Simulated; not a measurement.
## How much does Sn in Ru(0001), 2x2 scatter?

Wanted: the reflection from a plane of defects, Sn in Ru(0001), 2x2, and the resistivity it implies.

Main program and level: unnamed code; plane-wave DFT, PBE, PAW files; ballistic transport by layer matching (Landauer), zero bias; PAW set soft_1, in the first sound run; inputs show where later runs differ.

**1. The structure**

The cell holds 64 atoms: 63 Ru and 1 Sn. Its edges and angles: a = 5.412 Å, b = 5.412 Å, c = 34.255 Å, α = 90.0°, β = 90.0°, γ = 120.0°. It derives from Ru. Regions: lead, 40 atoms (40 Ru); scattering region, 24 atoms (23 Ru and 1 Sn). The structure is stacked along c, and the current runs across the ab planes.

**2. Transmission at ideal sites**

The defect sits in one plane of the supercell, all atoms on ideal sites; the layers about the cell's end are the lead. The mesh across the current, 12×12, is finer than the density's, because channels open and close sharply across the zone. Energies from -0.1 to 0.1 eV in steps of 0.05 eV are too few for the program's thermal sum, so it prints no conductance; for a metal the transmission near the Fermi level serves, at a fraction of the cost.

File input.yaml:

```yaml
crystal:
  lattice:
    - [5.4116, 0.0, 0.0]
    - [-2.7058, 4.6865830751, 0.0]
    - [0.0, 0.0, 34.2552]
  atoms:
    - { symbol: Ru, position: [0.1666666667, 0.3333333333, 0.03125] }
    - { symbol: Ru, position: [0.1666666667, 0.8333333333, 0.03125] }
    - { symbol: Ru, position: [0.6666666667, 0.3333333333, 0.03125] }
    - { symbol: Ru, position: [0.6666666667, 0.8333333333, 0.03125] }
    - { symbol: Ru, position: [0.3333333333, 0.1666666667, 0.09375] }
    - { symbol: Ru, position: [0.3333333333, 0.6666666667, 0.09375] }
    - { symbol: Ru, position: [0.8333333333, 0.1666666667, 0.09375] }
    - { symbol: Ru, position: [0.8333333333, 0.6666666667, 0.09375] }
    - { symbol: Ru, position: [0.1666666667, 0.3333333333, 0.15625] }
    - { symbol: Ru, position: [0.1666666667, 0.8333333333, 0.15625] }
    - { symbol: Ru, position: [0.6666666667, 0.3333333333, 0.15625] }
    - { symbol: Ru, position: [0.6666666667, 0.8333333333, 0.15625] }
    - { symbol: Ru, position: [0.3333333333, 0.1666666667, 0.21875] }
    - { symbol: Ru, position: [0.3333333333, 0.6666666667, 0.21875] }
    - { symbol: Ru, position: [0.8333333333, 0.1666666667, 0.21875] }
    - { symbol: Ru, position: [0.8333333333, 0.6666666667, 0.21875] }
    - { symbol: Ru, position: [0.1666666667, 0.3333333333, 0.28125] }
    - { symbol: Ru, position: [0.1666666667, 0.8333333333, 0.28125] }
    - { symbol: Ru, position: [0.6666666667, 0.3333333333, 0.28125] }
    - { symbol: Ru, position: [0.6666666667, 0.8333333333, 0.28125] }
    - { symbol: Ru, position: [0.3333333333, 0.1666666667, 0.34375] }
    - { symbol: Ru, position: [0.3333333333, 0.6666666667, 0.34375] }
    - { symbol: Ru, position: [0.8333333333, 0.1666666667, 0.34375] }
    - { symbol: Ru, position: [0.8333333333, 0.6666666667, 0.34375] }
    - { symbol: Ru, position: [0.1666666667, 0.3333333333, 0.40625] }
    - { symbol: Ru, position: [0.1666666667, 0.8333333333, 0.40625] }
    - { symbol: Ru, position: [0.6666666667, 0.3333333333, 0.40625] }
    - { symbol: Ru, position: [0.6666666667, 0.8333333333, 0.40625] }
    - { symbol: Ru, position: [0.3333333333, 0.1666666667, 0.46875] }
    - { symbol: Ru, position: [0.3333333333, 0.6666666667, 0.46875] }
    - { symbol: Ru, position: [0.8333333333, 0.1666666667, 0.46875] }
    - { symbol: Ru, position: [0.8333333333, 0.6666666667, 0.46875] }
    - { symbol: Sn, position: [0.1666666667, 0.3333333333, 0.53125] }
    - { symbol: Ru, position: [0.1666666667, 0.8333333333, 0.53125] }
    - { symbol: Ru, position: [0.6666666667, 0.3333333333, 0.53125] }
    - { symbol: Ru, position: [0.6666666667, 0.8333333333, 0.53125] }
    - { symbol: Ru, position: [0.3333333333, 0.1666666667, 0.59375] }
    - { symbol: Ru, position: [0.3333333333, 0.6666666667, 0.59375] }
    - { symbol: Ru, position: [0.8333333333, 0.1666666667, 0.59375] }
    - { symbol: Ru, position: [0.8333333333, 0.6666666667, 0.59375] }
    - { symbol: Ru, position: [0.1666666667, 0.3333333333, 0.65625] }
    - { symbol: Ru, position: [0.1666666667, 0.8333333333, 0.65625] }
    - { symbol: Ru, position: [0.6666666667, 0.3333333333, 0.65625] }
    - { symbol: Ru, position: [0.6666666667, 0.8333333333, 0.65625] }
    - { symbol: Ru, position: [0.3333333333, 0.1666666667, 0.71875] }
    - { symbol: Ru, position: [0.3333333333, 0.6666666667, 0.71875] }
    - { symbol: Ru, position: [0.8333333333, 0.1666666667, 0.71875] }
    - { symbol: Ru, position: [0.8333333333, 0.6666666667, 0.71875] }
    - { symbol: Ru, position: [0.1666666667, 0.3333333333, 0.78125] }
    - { symbol: Ru, position: [0.1666666667, 0.8333333333, 0.78125] }
    - { symbol: Ru, position: [0.6666666667, 0.3333333333, 0.78125] }
    - { symbol: Ru, position: [0.6666666667, 0.8333333333, 0.78125] }
    - { symbol: Ru, position: [0.3333333333, 0.1666666667, 0.84375] }
    - { symbol: Ru, position: [0.3333333333, 0.6666666667, 0.84375] }
    - { symbol: Ru, position: [0.8333333333, 0.1666666667, 0.84375] }
    - { symbol: Ru, position: [0.8333333333, 0.6666666667, 0.84375] }
    - { symbol: Ru, position: [0.1666666667, 0.3333333333, 0.90625] }
    - { symbol: Ru, position: [0.1666666667, 0.8333333333, 0.90625] }
    - { symbol: Ru, position: [0.6666666667, 0.3333333333, 0.90625] }
    - { symbol: Ru, position: [0.6666666667, 0.8333333333, 0.90625] }
    - { symbol: Ru, position: [0.3333333333, 0.1666666667, 0.96875] }
    - { symbol: Ru, position: [0.3333333333, 0.6666666667, 0.96875] }
    - { symbol: Ru, position: [0.8333333333, 0.1666666667, 0.96875] }
    - { symbol: Ru, position: [0.8333333333, 0.6666666667, 0.96875] }
kpoints:
  mp_grid: { grid: [5, 5, 1] }
hamiltonian:
  xc: pbe
  pseudopotentials: { kind: paw, paw: { folder: soft_1 } }
scf:
  occupations: { method: fermi_dirac, width: 0.1 }
output:
  transmission: { leads: [[0, 8]], kmesh: [12, 12], e_range: [-0.1, 0.1], de: 0.05 }
  write_potential: true
  write_density: true
  volumetric_format: npy
  elf: true
```

Started as:

```
> dft run input.yaml --threads 4 --pin off --max-ram 15360MiB --backend cpu --events-out ev --progress --plain --runs-dir out
```

Numbers of over 12 decimals in the logs are rounded to 6 here.

Output:

```text
Engine: dft, aarch64-unknown-linux-gnu
Pseudopotentials: kind: paw
Pseudopotential: Ru, paw, valence charge 16, recommended cutoff 420 eV (normal), soft_1/Ru.paw
Pseudopotential: Sn, paw, valence charge 14, recommended cutoff 420 eV (normal), soft_1/Sn.paw
Functional definition: PBE
  parameter kappa = 0.804
  parameter beta = 0.066725
  exchange = pbe_x(kappa = kappa, mu = beta*pi^2/3)
  correlation = pbe_c(beta = beta)
Crystal: 64 atoms, lattice volume = 868.777 Å³
Basis set: ecut = 420 eV, 16909 PW (Γ)
Bands: 614, of which v1, the nominal top of the filled ones, is band 511 counted from 1 (510 counted from 0)
Symmetry: 12 space group operations
Space group: P-6m2 (ITA 187), of the structure as read, at distance tolerance 9.5e-5 Å
k-points: 5 of 25 (time reversal used)
Non-local potential: Ru, projectors of the file, l = 0: 3, l = 1: 2, l = 2: 2, l = 3: 1
Non-local potential: Sn, projectors of the file, l = 0: 2, l = 1: 2, l = 2: 2, l = 3: 1
PAW form: soft (Blöchl's): semilocal exchange-correlation on the pseudo side does not see the compensation charge
PAW one-centre angular grid: Ru, 590 points (default); XC on 64 Gauss nodes
PAW one-centre angular grid: Sn, 590 points (default); XC on 64 Gauss nodes
Initial density: superposition of atomic densities (chi_scale 0.1, normalization cell, long waves 45 % of neutral atoms (reshape's long-wave potential 1.45 eV rms, cloud 2.85 Å wide))
Initial wavefunctions: pseudopotential atomic-orbital guess
Functional: x = pbe(κ = 0.804, μ = 0.219515), c = pbe(β = 0.066725)
SCF iter   1: F=—  HF=-376441.345102 eV  |F-HF|=—  |Δ(HF+E_count)|=         —  Δρ=1.42e-1  dr2=5.41e3  ethr=3.10e-3  ⟨swp⟩=5.2  Hψ=10077  notcnv=0  defer=11
preconditioner: auto → Kerker (q_TF=auto, 2.803 Å⁻¹)  [metal: Δε(μ)=0.033 eV  Ē_g=5.853 eV  σ=0.100 eV  W_gap=0.08  n_scr=348 (ndim 8)  ℏωp=28.7 eV  f_vac=0.000  D(μ)=52.68/eV (n_scr^D=510)]
SCF iter   2: F=—  HF=-376400.806844 eV  |F-HF|=—  |Δ(HF+E_count)|=    4.05e1  Δρ=7.52e-2  dr2=2.59e3  ethr=3.10e-3  ⟨swp⟩=2.0  Hψ=5601  notcnv=0  defer=69
SCF iter   3: F=—  HF=-376384.243465 eV  |F-HF|=—  |Δ(HF+E_count)|=    1.66e1  Δρ=1.48e-2  dr2=6.34e1  ethr=3.10e-3  ⟨swp⟩=2.8  Hψ=5744  notcnv=0  defer=57
SCF iter   4: F=—  HF=-376383.376315 eV  |F-HF|=—  |Δ(HF+E_count)|=   8.67e-1  Δρ=4.10e-3  dr2=1.98e1  ethr=3.10e-3  ⟨swp⟩=2.2  Hψ=3811  notcnv=0  defer=51
SCF iter   5: F=—  HF=-376383.293112 eV  |F-HF|=—  |Δ(HF+E_count)|=   8.32e-2  Δρ=2.12e-3  dr2=5.96e-1  ethr=1.94e-3  ⟨swp⟩=1.0  Hψ=3014  notcnv=0  defer=54
SCF iter   6: F=—  HF=-376383.290302 eV  |F-HF|=—  |Δ(HF+E_count)|=   2.81e-3  Δρ=4.30e-4  dr2=1.15e-2  ethr=5.83e-5  ⟨swp⟩=1.2  Hψ=3120  notcnv=0  defer=55
SCF iter   7: F=—  HF=-376383.290040 eV  |F-HF|=—  |Δ(HF+E_count)|=   2.62e-4  Δρ=1.35e-4  dr2=1.39e-3  ethr=1.13e-6  ⟨swp⟩=2.0  Hψ=3048  notcnv=0  defer=55
SCF iter   8: F=—  HF=-376383.290065 eV  |F-HF|=—  |Δ(HF+E_count)|=   2.46e-5  Δρ=3.39e-5  dr2=1.10e-4  ethr=1.36e-7  ⟨swp⟩=2.0  Hψ=3293  notcnv=0  defer=55
SCF iter   9: F=—  HF=-376383.290051 eV  |F-HF|=—  |Δ(HF+E_count)|=   1.41e-5  Δρ=8.33e-6  dr2=1.13e-5  ethr=1.07e-8  ⟨swp⟩=2.0  Hψ=3537  notcnv=0  defer=55
SCF iter  10: F=—  HF=-376383.292368 eV  |F-HF|=—  |Δ(HF+E_count)|=   2.32e-3  Δρ=2.13e-6  dr2=1.38e-6  ethr=1.10e-9  ⟨swp⟩=1.8  Hψ=3493  notcnv=0  defer=56
SCF iter  11: F=-376383.292367 eV  HF=-376383.292368 eV  |F-HF|=4.08e-8  |Δ(HF+E_count)|=   4.19e-9  Δρ=4.05e-7  dr2=4.15e-8  ethr=9.78e-12  ⟨swp⟩=7.0  Hψ=8606  notcnv=0
SCF 1 converged in 11 iterations: F = -376383.292367 eV  dr2 = 4.15e-8
  greatest PAW one-centre occupation: 1.000 electrons in one spin orbital (limit 2), on the Ru atom at site 35 (counted from 0), in its partial waves of l = 0
transmission: 120 of 1197 steps passed
transmission: 240 of 1197 steps passed
[...]
transmission: 1197 of 1197 steps passed
SCF converged after 11 iterations
Free energy (F): -376383.292367 eV
Harris-Foulkes:  -376383.292368 eV  (|F-HF|=4.08e-8)
Internal energy: -376381.202650 eV  (E = F + TS)
E sigma→0 (E₀):  -376382.247509 eV
Entropy (-TS):   -2.089717 eV (-32.652 meV/atom)
Fermi energy:    23.374822 eV
--- Per-component energies (eV) ---
  E_band       = -3420.085446
  E_kinetic    = 29198.255529
  E_local      = -80590.469103  (includes V_loc(G=0)·N_el)
  E_nonlocal   = 26141.151943
  E_hartree    = 26914.997157
  E_xc         = -10851.876589
  E_vxc        = -13646.188970  (∫ρ·V_xc dr)
  E_paw        = -224970.850430  (= ΣΔE_a)
  E_vpaw       = -18352.866564  (= ΣTr[D̂ρ^β])
  E_aug_tail   = 0.039669  (compensation charges beyond the density's cutoff)
  E_ewald      = -142222.450827
  E_smearing   = -2.089717  (= −TS)
  E_closure    = -0.000000  (closes the sum)
  Σ components = -376383.292367   (vs F -376383.292367, Δ=0.00e0)
--- Band table (eV; the first three rows and the last of 5) ---
  k-point 0: bands = [... 507 lower, 24.1188, 24.1290, 24.1448, 24.1471, 24.1471, 24.2455, 24.2455, 24.3118, ... 99 higher]
  k-point 1: bands = [... 507 lower, 23.5466, 23.7038, 23.7140, 23.8612, 23.8817, 23.9064, 23.9218, 23.9272, ... 99 higher]
  k-point 2: bands = [... 507 lower, 23.1099, 23.1277, 23.1637, 23.1690, 23.2175, 23.2260, 23.3236, 23.3441, ... 99 higher]
  k-point 4: bands = [... 507 lower, 22.9696, 23.0173, 23.0306, 23.0769, 23.1492, 23.2667, 23.2812, 23.3548, ... 99 higher]
--- Transmission ---
  basis      : 223 plane waves across, 63 finite elements along
  points     : 19, standing for a mesh of 12 x 12
  energies   : 5 from -0.100000 to 0.100000 eV about the Fermi level, 0.050000 eV apart; the leads are filled to 0.000000 eV, and channels, transmission and decay are at 0.000000 eV
  crystal 0  : Ru8, at the sites [0, 8], period 4.2819 Å, over 32.11 Å; its Hamiltonian steps by up to 3.1 meV
    offset         : up to 0.0000 Å between an atom of the period and one for which it stands
    channels       : 5.930556e0 a spin
    conductance    : none, the energies end too early or step too widely for 300 K: set another output.transmission.e_range or a lower de, or, where they end at an eighth of basis.ecutwfc, a higher one
  junction   : crystal 0 to crystal 0, 1.44 to 31.42 Å
    transmission   : 3.262895e0 a spin
    conductance    : none, the energies end too early or step too widely for 300 K: set another output.transmission.e_range or a lower de, or, where they end at an eighth of basis.ecutwfc, a higher one
```

The job ended after 7.7 min (4 threads of Arm Neoverse V1, shared host; peak memory 8.2 GiB; 27 min of CPU time).

In the SCF lines HF is the Harris–Foulkes energy and dr2 the Hartree energy of the density residual, in eV; the loop may stop once dr2 is under the threshold and the program's other checks hold. Hψ counts applications of the Hamiltonian.

This step gave:

| Item | Value |
| --- | --- |
| free energy | -376383.2924 eV |
| energy at zero smearing | -376382.2475 eV |
| Fermi energy | 23.37 eV |
| cell area | 25.36 Å² |
| transmission per spin nearest the Fermi level | 3.263 |
| open channels per spin nearest the Fermi level | 5.931 |
| step of the lead's potential | 3.1 meV |

Per spin. The transmission, zone mean by energy, zero at the Fermi level:

| energy (eV) | transmission, zone mean |
| --- | --- |
| -0.1000 | 3.27 |
| -0.0500 | 3.35 |
| 0.0000 | 3.26 |
| 0.0500 | 3.15 |
| 0.1000 | 3.16 |

Per spin. The open channels, zone mean, lead by energy, zero at the Fermi level:

```csv
energy (eV),"open channels, zone mean, lead"
-0.1000,5.64
-0.0500,6.01
0.0000,5.93
0.0500,5.64
0.1000,5.22
```

Transmission over k1 and k2. At 0.0000 eV from the Fermi level.

Ten even steps from '0' (1.17) to '9' (8.82):
```
221001222002
112111211000
001333310000
101357531012
211379973112
322359995322
221137997311
121013575310
000001333310
100011211121
220022210012
321012321012
```
Columns: k1 (b1) from -0.5 to 0.417; rows upwards: k2 (b2) from -0.5 to 0.417.

Open channels over k1 and k2. At 0.0000 eV from the Fermi level.

Ten even steps from '_' (3.0) to '@' (12.0):
```
--==::....::==--==::::==
..::::::::::::::..::..::
__..::========::..__::::
....::====%%====::....==
--::::==%%@@@@%%==::::--
--==::====@@@@@@====::==
----::::==%%@@@@%%==::::
..==....::====%%====::..
__::::__..::========::..
..::..::..::::::::::::::
--==::::==--==::....::==
----..__..------..__..--
```
Columns: k1 (b1) from -0.5 to 0.417; rows upwards: k2 (b2) from -0.5 to 0.417.

ELF in the ca plane at fractional y = 0.333, with atoms of Ru and Sn within 0.2 Å of it. It is the smooth field of the valence electrons, not physical close to the nuclei.

Ten even steps from '0' (0.00) to '9' (0.60), each cell a mean:
```
44444346643444444357644554554467534444443466
44444346644444444357644444444467534444444466
57754444444467754444444478644444444577544444
89995444444599984544454699964544444899954444
99895454454698984454554798974554545898954544
89985444444599974544454699964544444799854444
46654444444457644445444467644445444467544444
44444346643444444357644444444467534444443466
44444346644444444357644544554467534444444466
57754444444467754445444433344445444577544444
89995444444599984444455300135544444899954444
99895454454698984454565200035654544898954544
89985444444599974544455310135544444799854444
46654444444457644445444443444445444466544444
```
Columns run along c (16.0 Å, from fractional 0.27 to 0.73 of the cell), rows up along a (5.4 Å). Atoms in or near the plane, at fractional coordinates: Ru at (0.28, 0.17), Ru at (0.28, 0.67), Ru at (0.41, 0.17), Ru at (0.41, 0.67), Sn at (0.53, 0.17), Ru at (0.53, 0.67), Ru at (0.66, 0.17), Ru at (0.66, 0.67).

Electrostatic potential energy in the ca plane at fractional y = 0.333, with atoms of Ru and Sn within 0.2 Å of it. With pseudopotentials it is smooth inside the atoms' cores, unlike the true potential.

Ten even steps from '0' (-70 eV) to '9' (24 eV), each cell a mean:
```
99999986689999999976799999999876799999999866
99999986689999999976799999999876899999999866
86579998899975689998899865689988999865799988
41038999999730158999999620269999998410389999
30027999999610038999999500059999998300279999
51148999999831259999999621279999998511489999
86689998899986789998899976799988999866899988
99999986689999999976799999999876799999999866
99999986689999999976799998999876899999999866
86579998899975689998899876789988999865799988
41038999999730158999999789879999998410389999
30027999999610038999998799978999998300279999
51148999999831259999999779779999998511489999
86689998899986789998899877789988999866899988
```
Columns run along c (16.0 Å, from fractional 0.27 to 0.73 of the cell; values clipped at the 3rd and 97th percentile), rows up along a (5.4 Å). Atoms in or near the plane, at fractional coordinates: Ru at (0.28, 0.17), Ru at (0.28, 0.67), Ru at (0.41, 0.17), Ru at (0.41, 0.67), Sn at (0.53, 0.17), Ru at (0.53, 0.67), Ru at (0.66, 0.17), Ru at (0.66, 0.67).

Valence density in the ca plane at fractional y = 0.333, with atoms of Ru and Sn within 0.2 Å of it. It is the smooth field of the valence electrons, not physical close to the nuclei.

Ten even steps from '0' (0 e/Å³) to '9' (12 e/Å³), each cell a mean:
```
00000001100000000001000000000001000000000011
00000001100000000001000000000001000000000011
01100000000001100000000012100000000011000000
26630000000036520000000147410000000266300000
38940000000159830000000279610000000389410000
25520000000036510000000146410000000256200000
01100000000001100000000001000000000011000000
00000001100000000001000000000001000000000011
00000001100000000001000000000001000000000011
01100000000001100000000001000000000011000000
26630000000036520000000146400000000266300000
38940000000159830000000169610000000389410000
25520000000036510000000035300000000256200000
01100000000001100000000000000000000011000000
```
Columns run along c (16.0 Å, from fractional 0.27 to 0.73 of the cell), rows up along a (5.4 Å). Atoms in or near the plane, at fractional coordinates: Ru at (0.28, 0.17), Ru at (0.28, 0.67), Ru at (0.41, 0.17), Ru at (0.41, 0.67), Sn at (0.53, 0.17), Ru at (0.53, 0.67), Ru at (0.66, 0.17), Ru at (0.66, 0.67).

Over the solved energies the transmission per spin lies between 3.15 and 3.35, out of 5.69 channels of the lead on average (up to 6.01).

**3. Resistance at ideal sites**

This step: plane-wave DFT, PBE, PAW files; ballistic transport by layer matching (Landauer), zero bias; area resistance of the defect plane and resistivity an atomic per cent; PAW set soft_1.

This step gave:

```yaml
area_resistance: 0.4469 fΩ m²
t_over_the_leads_mean_channel_count: 0.5555
resistivity_per_at_scaled_from_this_dense_plane_with_the_factor_3_over_4_for_isotropic_scattering: 6.262 µΩ cm
```

Averaged over the energies near the Fermi level, 55.6 % of the channels pass, which makes 0.447 fΩ m².

By hand, with T and the leads' channels N averaged over the energies near the Fermi level: RA = A (h/2e²)(1/T − 1/N) = 25.36×10⁻²⁰ m² × 12 906 Ω × (1/3.256 − 1/5.861) = 0.447 fΩ m². Per atomic per cent: RA × A / V_atom × 0.01 × 3/4 = 6.26 µΩ cm, with the host's V_atom = 13.57 Å³.

(Part 1 of 3 ends here.)

[Logs are printed without paths, hosts, clocks, repeated set-up lines and the standing remarks that a program may print on its own settings, such as how far it seeks lower states.]

[Hosts, paths, dates, database ids (printed as entryN), source tags and the programs' standing remarks are cut or masked in the printed files.]
